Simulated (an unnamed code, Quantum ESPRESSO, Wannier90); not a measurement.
# straight chain of alternating Al and N, spacing 1.73 Å: Wannier functions and conductance, part 4 of 5

Aim: a Wannier model and the conductance steps that follow from it, for this wire: straight chain of alternating Al and N, spacing 1.73 Å.

Quantum ESPRESSO 7.5 and Wannier90 3.1.0; plane-wave DFT, PBE, GBRV ultrasoft pseudopotentials; cross-check by the unnamed code with PAW datasets.

So far. Step 2 (Ground state): The run needed 10 iterations to bring the estimated error under 1e-07 Ry. Step 6 (Localisation, bands and conductance): Bands and channels are those of the Wannier model: bands that were not projected, and all outside the frozen window, are missing or only approximate.

### 9. Wannier functions and transport, with dist_cutoff = 4.16

Level of this step: maximally localised Wannier functions and ballistic conductance; plane-wave DFT, PBE, GBRV ultrasoft pseudopotentials (Wannier90).

A sensitivity test on the input.

Input file wan_w.win:

```
num_wann = 8
num_bands = 18
num_iter = 200
num_print_cycles = 20
conv_tol = 1e-8
conv_window = 5
guiding_centres = true
dis_num_iter = 1500
dis_conv_tol = 1e-8
dis_win_min = -13.9034
dis_win_max = 6.0966
dis_froz_max = -1.4034
search_shells = 120
fermi_energy = -2.9034

transport = true
transport_mode = bulk
one_dim_axis = z
dist_cutoff = 4.16
dist_cutoff_mode = one_dim
tran_win_min = -4.0
tran_win_max = 2.0
tran_energy_step = 0.02

bands_plot = true
bands_num_points = 96
begin kpoint_path
G 0.0 0.0 0.0 Z 0.0 0.0 0.5
end kpoint_path

begin projections
Al:s;p
N:s;p
end projections

begin unit_cell_cart
ang
  8.0000000000 0.0000000000 0.0000000000
  0.0000000000 8.0000000000 0.0000000000
  0.0000000000 0.0000000000 3.4626000000
end unit_cell_cart

begin atoms_frac
  Al 0.0000000000 0.0000000000 0.0000000000
  N  0.0000000000 0.0000000000 0.5000000000
end atoms_frac

mp_grid = 1 1 10
begin kpoints
  0.0 0.0 0.0000000000
  0.0 0.0 0.1000000000
  0.0 0.0 0.2000000000
  0.0 0.0 0.3000000000
  0.0 0.0 0.4000000000
  0.0 0.0 0.5000000000
  0.0 0.0 0.6000000000
  0.0 0.0 0.7000000000
  0.0 0.0 0.8000000000
  0.0 0.0 0.9000000000
end kpoints
```

On the command line:

```bash
$ OMP_NUM_THREADS=1 wannier90.x wan_w > wan_w.run.log
```

The program printed:

```text
[banner, memory and clock lines left out]
+---------------------------------------------------+
             |                                                   |
             |                   WANNIER90                       |
             |                                                   |
             +---------------------------------------------------+
             |                                                   |
             |        Welcome to the Maximally-Localized         |
             |        Generalized Wannier Functions code         |
             |                             |
             |                                                   |
             |                                                   |
             |  Wannier90 Developer Group:                       |
             |    Giovanni Pizzi    (EPFL)                       |
             |    Valerio Vitale    (Cambridge)                  |
             |    David Vanderbilt  (Rutgers University)         |
             |    Nicola Marzari    (EPFL)                       |
             |    Ivo Souza         (Universidad del Pais Vasco) |
             |    Arash A. Mostofi  (Imperial College London)    |
             |    Jonathan R. Yates (University of Oxford)       |
             |                                                   |
             |  For the full list of Wannier90 3.x authors,      |
             |  please check the code documentation and the      |
             |  README on the GitHub page of the code            |
             |                                                   |
             |                                                   |
             |                                                   |
             |  [ref] "Wannier90 as a community code:            |
             |        new features and applications",            |
             |        165902 (2020).                             |
             |            |
             |                                                   |
             |  in any publications arising from the use of      |
             |                                                   |
             |  [ref] "Maximally Localized Generalised Wannier   |
             |         Functions for Composite Energy Bands"     |
             |         N. Marzari and D. Vanderbilt              |
             |         Phys. Rev. B 56 12847 (1997)              |
             |                                                   |
             |  [ref] "Maximally Localized Wannier Functions     |
             |         for Entangled Energy Bands"               |
             |         I. Souza, N. Marzari and D. Vanderbilt    |
             |         Phys. Rev. B 65 035109 (2001)             |
             |                                                   |
             |                                                   |
             | Copyright (c) 1996-2020                           |
             |        The Wannier90 Developer Group and          |
             |        individual contributors                    |
             |                                                   |
             |      Release: 3.1.0        5th March    2020      |
             |                                                   |
             | This program is free software; you can            |
             | redistribute it and/or modify it under the terms  |
             | of the GNU General Public License as published by |
             | the Free Software Foundation; either version 2 of |
             | the License, or (at your option) any later version|
             |                                                   |
             | This program is distributed in the hope that it   |
             | will be useful, but WITHOUT ANY WARRANTY; without |
             | even the implied warranty of MERCHANTABILITY or   |
             | FITNESS FOR A PARTICULAR PURPOSE. See the GNU     |
             | General Public License for more details.          |
             |                                                   |
             | You should have received a copy of the GNU General|
             | Public License along with this program; if not,   |
             | write to the Free Software Foundation, Inc.,      |
             | 675 Mass Ave, Cambridge, MA 02139, USA.           |
             |                                                   |
             +---------------------------------------------------+
[date or host left out]
             +---------------------------------------------------+

 ******************************************************************************
 * -> Using CODATA 2006 constant values                                       *
 *    (                      *
 * -> Using Bohr value from CODATA                                            *
 ******************************************************************************

 Running in serial (with parallel executable)

                                    ------
                                    SYSTEM
                                    ------

                              Lattice Vectors (Ang)
                    a_1     8.000000   0.000000   0.000000
                    a_2     0.000000   8.000000   0.000000
                    a_3     0.000000   0.000000   3.462600

                   Unit Cell Volume:     221.60640  (Ang^3)

                        Reciprocal-Space Vectors (Ang^-1)
                    b_1     0.785398   0.000000   0.000000
                    b_2     0.000000   0.785398   0.000000
                    b_3     0.000000   0.000000   1.814586

 *----------------------------------------------------------------------------*
 |   Site       Fractional Coordinate          Cartesian Coordinate (Ang)     |
 +----------------------------------------------------------------------------+
 | Al   1   0.00000   0.00000   0.00000   |    0.00000   0.00000   0.00000    |
 | N    1   0.00000   0.00000   0.50000   |    0.00000   0.00000   1.73130    |
 *----------------------------------------------------------------------------*
                                ------------
                                K-POINT GRID
                                ------------

             Grid size =  1 x  1 x 10      Total points =   10

 *---------------------------------- MAIN ------------------------------------*
 |  Number of Wannier Functions               :                 8             |
 |  Number of Objective Wannier Functions     :                 8             |
 |  Number of input Bloch states              :                18             |
[...]
Cycle:     20
[...]
Sum of centres and spreads (  1.756069, -2.228269,  6.957504 )    20.67914713

     20    -0.197E+00     1.6298150732       20.6791471344       0.40  <-- CONV
        O_D=      0.8456385 O_OD=      4.4829544 O_TOT=     20.6791471 <-- SPRD
 Delta: O_D=  0.1275469E-01 O_OD= -0.2093308E+00 O_TOT= -0.1965761E+00 <-- DLTA
 Cycle:     40
[...]
Sum of centres and spreads (  1.070773, -2.017981,  6.923055 )    19.75552221

     40    -0.437E-01     0.9655618393       19.7555222131       0.41  <-- CONV
        O_D=      0.4618291 O_OD=      3.9431389 O_TOT=     19.7555222 <-- SPRD
 Delta: O_D= -0.2749982E+00 O_OD=  0.2313223E+00 O_TOT= -0.4367591E-01 <-- DLTA
 Cycle:     60
[...]
Sum of centres and spreads (  0.705444, -0.059293,  6.925392 )    18.89666512

     60    -0.101E-02     0.2191885900       18.8966651186       0.42  <-- CONV
        O_D=      0.0335426 O_OD=      3.5125683 O_TOT=     18.8966651 <-- SPRD
 Delta: O_D=  0.7037054E-03 O_OD= -0.1712577E-02 O_TOT= -0.1008872E-02 <-- DLTA
 Cycle:     80
[...]
Sum of centres and spreads (  0.754550, -0.032930,  6.925276 )    18.88736188

     80    -0.337E-04     0.0962887654       18.8873618841       0.43  <-- CONV
        O_D=      0.0397486 O_OD=      3.4970590 O_TOT=     18.8873619 <-- SPRD
 Delta: O_D=  0.4130855E-04 O_OD= -0.7499846E-04 O_TOT= -0.3368991E-04 <-- DLTA
 Cycle:    100
[...]
Sum of centres and spreads (  0.767836, -0.028360,  6.925210 )    18.88548205

    100    -0.472E-04     0.5050433167       18.8854820480       0.43  <-- CONV
        O_D=      0.0419904 O_OD=      3.4929374 O_TOT=     18.8854820 <-- SPRD
 Delta: O_D= -0.4813656E-04 O_OD=  0.9861206E-06 O_TOT= -0.4715044E-04 <-- DLTA

 Writing checkpoint file wan_w.chk... done

 Cycle:    120
[...]
Sum of centres and spreads (  0.769795, -0.026762,  6.925208 )    18.88516654

    120    -0.301E-04     0.1444312402       18.8851665369       0.45  <-- CONV
        O_D=      0.0423095 O_OD=      3.4923029 O_TOT=     18.8851665 <-- SPRD
 Delta: O_D=  0.4245342E-04 O_OD= -0.7254156E-04 O_TOT= -0.3008814E-04 <-- DLTA
 Cycle:    140
[...]
Sum of centres and spreads (  0.770390, -0.024533,  6.925208 )    18.88507609

    140    -0.201E-05     0.1060201329       18.8850760897       0.46  <-- CONV
        O_D=      0.0424091 O_OD=      3.4921127 O_TOT=     18.8850761 <-- SPRD
 Delta: O_D=  0.3692470E-05 O_OD= -0.5704270E-05 O_TOT= -0.2011800E-05 <-- DLTA
 Cycle:    160
[...]
Sum of centres and spreads (  0.771270, -0.024103,  6.925207 )    18.88495587

    160    -0.825E-06     0.2139484606       18.8849558719       0.47  <-- CONV
        O_D=      0.0425758 O_OD=      3.4918259 O_TOT=     18.8849559 <-- SPRD
 Delta: O_D=  0.1145103E-06 O_OD= -0.9390203E-06 O_TOT= -0.8245100E-06 <-- DLTA
 Cycle:    180
[...]
Sum of centres and spreads (  0.771687, -0.023261,  6.925207 )    18.88489446

    180    -0.871E-06     0.1407160863       18.8848944634       0.47  <-- CONV
        O_D=      0.0426502 O_OD=      3.4916900 O_TOT=     18.8848945 <-- SPRD
 Delta: O_D= -0.4013816E-06 O_OD= -0.4696795E-06 O_TOT= -0.8710611E-06 <-- DLTA
 Cycle:    200
[...]
Sum of centres and spreads (  0.771883, -0.023142,  6.925207 )    18.88486733

    200    -0.640E-06     0.1214466916       18.8848673325       0.48  <-- CONV
        O_D=      0.0426871 O_OD=      3.4916260 O_TOT=     18.8848673 <-- SPRD
 Delta: O_D= -0.2265460E-06 O_OD= -0.4131459E-06 O_TOT= -0.6396919E-06 <-- DLTA

 Writing checkpoint file wan_w.chk... done

 Final State
  WF centre and spread    1  (  0.254010, -1.012984,  0.000001 )     2.04378859
  WF centre and spread    2  (  0.017398, -0.028816,  1.731301 )     4.61001531
  WF centre and spread    3  ( -1.165020, -0.013897,  0.000002 )     2.22860779
  WF centre and spread    4  (  0.183997,  1.063685,  0.000002 )     2.08698809
  WF centre and spread    5  (  1.481921, -0.032406, -0.000002 )     5.06183069
  WF centre and spread    6  (  0.000479, -0.000056,  1.731303 )     0.88971601
  WF centre and spread    7  ( -0.000897,  0.000000,  1.731301 )     0.98279643
  WF centre and spread    8  ( -0.000005,  0.001331,  1.731298 )     0.98112443
  Sum of centres and spreads (  0.771883, -0.023142,  6.925207 )    18.88486733

         Spreads (Ang^2)       Omega I      =    15.350554226
        ================       Omega D      =     0.042687078
                               Omega OD     =     3.491626029
    Final Spread (Ang^2)       Omega Total  =    18.884867332

 Writing checkpoint file wan_w.chk... done

 *---------------------------------------------------------------------------*
 |                               PLOTTING                                    |
 *---------------------------------------------------------------------------*

 Translated centres
    translation centre in fractional coordinate:  0.000000  0.000000  0.250000
  WF centre     1  (  0.254010, -1.012984,  0.000001 )
  WF centre     2  (  0.017398, -0.028816,  1.731301 )
  WF centre     3  ( -1.165020, -0.013897,  0.000002 )
  WF centre     4  (  0.183997,  1.063685,  0.000002 )
  WF centre     5  (  1.481921, -0.032406, -0.000002 )
  WF centre     6  (  0.000479, -0.000056,  1.731303 )
  WF centre     7  ( -0.000897,  0.000000,  1.731301 )
  WF centre     8  ( -0.000005,  0.001331,  1.731298 )

 Calculating interpolated band-structure

 *---------------------------------------------------------------------------*
 |                              TRANSPORT                                    |
 *---------------------------------------------------------------------------*

 Calculation of Quantum Conductance and DoS: bulk mode

 Maximum imaginary part of the real-space Hamiltonian:     0.025845

     Maximum real part of the real-space Hamiltonian at each lattice point
            Lattice point R           Max |H_ij(R)|
                  -6                     0.000000
                  -5                     0.000000
                  -4                     0.000000
                  -3                     0.000000
                  -2                     0.000000
                  -1                     1.351886
                   0                     6.553748
                   1                     1.351886
                   2                     0.000000
                   3                     0.000000
                   4                     0.000000
                   5                     0.000000
                   6                     0.000000

 Number of unit cells inside the principal layer:     1
 Number of Wannier Functions inside the principal layer:     8

 Calculating quantum conductance and density of states... done

 All done: wannier90 exiting
[key lines of the parts left out:]
|  Fermi energy (eV)                         :            -2.903             |
```

The changed values were drawn from a wide range, not chosen for quality; the comparison shows what they did here together.

The total spread is 18.9 against 18.9 Å². Between −2 and 1.5 eV the channel count differs from the first run's at 3 % of the energies, and at the Fermi level it is 0 against 0. Spreads don't depend on this cutoff; only the transport does.

### 10. Neighbour list from wannier90 -pp, with dis_froz_max − E_F = 9.0

One more run, with a changed input.

Input file wan_bad.win:

```
num_wann = 8
num_bands = 18
num_iter = 200
num_print_cycles = 20
conv_tol = 1e-8
conv_window = 5
guiding_centres = true
dis_num_iter = 1500
dis_conv_tol = 1e-8
dis_win_min = -13.9034
dis_win_max = 6.0966
dis_froz_max = 6.0966
search_shells = 120
fermi_energy = -2.9034

transport = true
transport_mode = bulk
one_dim_axis = z
dist_cutoff = 17.21
dist_cutoff_mode = one_dim
tran_win_min = -4.0
tran_win_max = 2.0
tran_energy_step = 0.02

bands_plot = true
bands_num_points = 96
begin kpoint_path
G 0.0 0.0 0.0 Z 0.0 0.0 0.5
end kpoint_path

begin projections
Al:s;p
N:s;p
end projections

begin unit_cell_cart
ang
  8.0000000000 0.0000000000 0.0000000000
  0.0000000000 8.0000000000 0.0000000000
  0.0000000000 0.0000000000 3.4626000000
end unit_cell_cart

begin atoms_frac
  Al 0.0000000000 0.0000000000 0.0000000000
  N  0.0000000000 0.0000000000 0.5000000000
end atoms_frac

mp_grid = 1 1 10
begin kpoints
  0.0 0.0 0.0000000000
  0.0 0.0 0.1000000000
  0.0 0.0 0.2000000000
  0.0 0.0 0.3000000000
  0.0 0.0 0.4000000000
  0.0 0.0 0.5000000000
  0.0 0.0 0.6000000000
  0.0 0.0 0.7000000000
  0.0 0.0 0.8000000000
  0.0 0.0 0.9000000000
end kpoints
```

On the command line:

```bash
$ OMP_NUM_THREADS=1 wannier90.x -pp wan_bad > wan_bad.pp.log
```

### 11. Overlaps and projections

The same post-processing, on the changed run.

Input file wan_bad.p2w.in:

```
&inputpp
  prefix = 'nscf'
  outdir = './out'
  seedname = 'wan_bad'
  write_mmn = .true.
  write_amn = .true.
  write_unk = .false.
/
```

On the command line:

```bash
$ OMP_NUM_THREADS=1 mpirun -n 2 pw2wannier90.x -in wan_bad.p2w.in > wan_bad.p2w.out
```

(Continued in part 5 of 5.)

[Logs are printed without paths, hosts, clocks, repeated set-up lines and the standing remarks that a program may print on its own settings, such as how far it seeks lower states.]

[Hosts, paths, dates, database ids (printed as entryN), source tags and the programs' standing remarks are cut or masked in the printed files.]

[Maps of the electrostatic potential energy from the unnamed code leave out the sawtooth potential of an applied field or a dipole correction, so their vacuum need not be flat; planar profiles and work functions include it.]
